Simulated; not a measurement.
Method: DFT PBE, scalar-relativistic, plane waves, PAW. All cells share a 420 eV cutoff and Γ-centred k meshes spaced about 0.3 Å⁻¹ or finer (0.25 for metals, 2π included). No spin polarisation.

All energies are static (0 K, no zero-point motion).

Two forms of Ga2SnO were relaxed alike.

A.

Space group I4/mcm (No. 140). a = 7.380 Å, b = 7.380 Å, c = 5.812 Å, α = 90.00°, β = 90.00°, γ = 90.00°
```json
{"atom": "Ga", "site": "8h", "symmetry": "m.2m", "x": "0.8564", "y": "0.3564", "z": "0.0000"}
{"atom": "Sn", "site": "4c", "symmetry": "4/m..", "x": "0.0000", "y": "0.0000", "z": "0.0000"}
{"atom": "O", "site": "4b", "symmetry": "-42m", "x": "0.0000", "y": "0.5000", "z": "0.7500"}
```

B.

Space group P4/nmm:1 (No. 129). a = 3.873 Å, b = 3.873 Å, c = 10.393 Å, α = 90.00°, β = 90.00°, γ = 90.00°
```json
{"atom": "Ga", "site": "2c", "symmetry": "4mm", "x": "0.5000", "y": "0.0000", "z": "0.5761"}
{"atom": "Ga", "site": "2c", "symmetry": "4mm", "x": "0.0000", "y": "0.5000", "z": "0.8903"}
{"atom": "Sn", "site": "2c", "symmetry": "4mm", "x": "0.5000", "y": "0.0000", "z": "0.8345"}
{"atom": "O", "site": "2b", "symmetry": "-4m2", "x": "0.5000", "y": "0.5000", "z": "0.5000"}
```

Task: Which form is favoured at zero pressure, and by what margin per atom?

Result: A is lower, by 24 meV/atom. A has space group I4/mcm (No. 140), 19.8 Å³/atom and no gap on its mesh; B has space group P4/nmm (No. 129), 19.5 Å³/atom and no gap. In A, Ga has 2 O at 2.09 Å and 2 Sn at 2.84 Å; Sn is surrounded by 4 Ga at 2.84 Å and 2 Sn at 2.91 Å; O has 4 Ga at 2.09 Å. In B, Ga on its first site is surrounded by 4 O at 2.09 Å and 1 Sn at 2.69 Å; around Sn lie 6 Ga at 2.69–2.86 Å; O has 4 Ga at 2.09 Å and 4 O at 2.74 Å; 1 more site not described. Both come from trial cells of a structure search.

The k mesh leaves some 4 meV/atom of noise in the energy of each metallic cell. With atoms moved at random, A came back. B had no clear such test and can be a saddle point.

Wall-clock times, where recorded: PBE cell relaxation (2 runs, 8 atoms), 2.3 to 2.7 min each on one thread; PBE phonon run, 26 min on 3 threads. They ran on Intel Xeon 6975P-C (Granite Rapids). Launch command of the longest: `dft run input.yaml --threads 3 --pin off --max-ram 7680MiB --backend cpu --events-out ev --progress --plain --runs-dir out`. This isn't a like-for-like benchmark. The hosts were shared, so the times are rough. The program was a development build.
